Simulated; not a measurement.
**WC-type PaTe**

Level of theory: DFT, PBE+U (U_eff = 3 eV on Pa 5f), scalar-relativistic, collinear spin; plane waves to 420 eV with PAW datasets, 10×10×8 k-mesh, Gaussian smearing of 0.05 eV; PAW files: the program's generated set soft_2.

```xyz
2
Lattice="3.9987 0.0000 0.0000 -1.9994 3.4630 0.0000 0.0000 0.0000 4.4089" Properties=species:S:1:pos:R:3 pbc="T T T"
Pa    0.0000    0.0000    0.0000
Te    1.9994    1.1543    2.2045
```

This is a trial structure: such lanthanide and actinide compounds mostly take the rock-salt structure.

Starting moments: Pa 1.1 μB on each such atom, all parallel.

The open shells were started in several ways at this geometry.

(1) Which starts reach the lowest state found, and how high do the others end?
- carried from the relaxation
- from atoms, symmetry kept, no search for lower states
- from atoms, default search
- typed occupation matrices (real harmonics drawn at random), symmetry off
- typed occupation matrices (random orbitals), symmetry off
- from atoms, wider search

Answer:

(1) 
| start | above the lowest (meV/atom) | gap on the mesh (eV) | P (GPa) | largest spin moment (μB) | natural occupations | electrons by representation |
| --- | --- | --- | --- | --- | --- | --- |
| carried from the relaxation | 10.0 | metal | 0.1 | 0.97 | – | – |
| from atoms, symmetry kept, no search for lower states | 48.8 | metal | 0.1 | 0.97 | Pa1 up: 0.03 0.03 0.03 0.03 0.03 0.05 0.98; Pa1 down: 0.02 0.02 0.03 0.03 0.03 0.03 0.03 | 1.0 in A2'' |
| from atoms, default search | 10.0 | metal | 0.1 | 0.97 | Pa1 up: 0.03 0.03 0.03 0.03 0.04 0.04 0.98; Pa1 down: 0.02 0.02 0.03 0.03 0.03 0.03 0.03 | 0.4 in A2', 0.6 in A2'' |
| typed occupation matrices (real harmonics drawn at random), symmetry off | 9.5 | metal | 0.1 | 0.98 | Pa1 up: 0.02 0.03 0.03 0.03 0.05 0.05 0.98; Pa1 down: 0.02 0.02 0.02 0.02 0.03 0.03 0.03 | 1.0 in E'' |
| typed occupation matrices (random orbitals), symmetry off | 0.0 | metal | -0.2 | 0.97 | Pa1 up: 0.02 0.03 0.03 0.03 0.03 0.06 0.97; Pa1 down: 0.02 0.02 0.03 0.03 0.03 0.03 0.03 | 0.3 in A2', 0.8 in E' |
| from atoms, wider search | 10.0 | metal | 0.1 | 0.97 | Pa1 up: 0.03 0.03 0.03 0.03 0.04 0.04 0.98; Pa1 down: 0.02 0.02 0.03 0.03 0.03 0.03 0.03 | 0.4 in A2', 0.6 in A2'' |

1 of 6 starts end within 2 meV/atom of the lowest state.

Representations are the program's labels for the first open shell's part-filled spin channel, by the site's point group or the nearest higher one; shares under 0.25 are left out.

«typed occupation matrices (real harmonics drawn at random), symmetry off» didn't keep its typed occupations

Of the lowest state: With a Hubbard U or exact exchange the result depends on the state in which the open shell ends, and a lower one can't be excluded. Spin–orbit coupling, which matters for such heavy elements, is left out. The typed orbital occupations weren't kept. Site moments are of spin, integrated over atomic spheres. A U this large suits insulating oxides and halides; in metallic or weakly ionic compounds it tends to overlocalise the f shell and to swell the cell, often by several per cent. Moments, order and f weight that it makes in a metal aren't predictions.

Time and hardware: 7 of the runs behind this (inputs of 2 atoms) took 15 s to 5.3 min of wall time each (median 2.1 min), on 2 threads (processor not recorded). For example: PBE+U fixed-volume relaxation, 34 s; PBE+U single point (5 runs), 15 s to 5.3 min each. The times give a sense of scale, and aren't a controlled comparison. The program was a development build.
